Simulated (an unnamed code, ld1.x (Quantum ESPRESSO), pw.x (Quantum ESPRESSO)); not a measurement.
# Equation-of-state test of one TM potential (Zr)

zirconium (Zr), norm-conserving Troullier–Martins (Kleinman–Bylander form), made with ld1.x (Quantum ESPRESSO) 7.5 (PBE, scalar-relativistic). Core [Kr], reference 4d2 5s1 5p1. Waves: 5p (bound): rc 3.95 bohr; 4d (bound): rc 2.70 bohr; 5s (bound): rc 2.65 bohr. Local part: the s channel. Core correction: a·sin(br)/r model core inside 2.60 bohr.

Crystal test: bcc Zr in pw.x 7.5, no spin, 13³ k-points, Fermi–Dirac smearing 0.01 Ry, cutoffs 50/200 Ry. The reference is all-electron LAPW (unnamed code) with the same functional, mesh and smearing; V0 and B0 come from Birch–Murnaghan fits to the pressures at five volumes. Errors are pseudo minus all-electron; Δ is the rms difference of the E(V) curves that follow from these fits, minima aligned, over ±6 % about the mean V0. Mesh and smearing are coarse, so the numbers serve the comparison and aren't converged zero-temperature values; the lattice is a test structure that the element need not adopt.

```
V (Å³/atom)  P all-electron (GPa)  P pseudo (GPa)
     21.920                  4.41           11.55
     22.497                  1.91            8.38
     23.074                 -0.34            5.53
     23.651                 -2.37            2.96
     24.228                 -4.19            0.65
```

All-electron: a0 = 3.582 Å (V0 = 22.98 Å³/atom), B0 = 86.4 GPa.

Pseudopotential: mean pressure error (GPa): +5.93. The pressure does not cross zero within the volumes sampled, so no fit is given. The largest radius (3.95 bohr) exceeds half the bond length (2.93 bohr), so the spheres overlap, which is one possible source of error among others. This is a poor potential for the solid.

Question: At the middle volume, how do free energy and pressure move when the wave cutoff is lowered (ecutrho kept at four times it)?

Answer:

```tsv
cutoff (Ry)	shift of F (meV/atom)	shift of P (GPa)
22	+89.6	-4.14
30	+2.0	-0.04
40	+0.8	-0.01
```

The run at the middle volume (84 k-points, 9 iterations) took about 10 s on one core of a shared host (Neoverse-V1, 32 threads, 247 GiB, load 28).
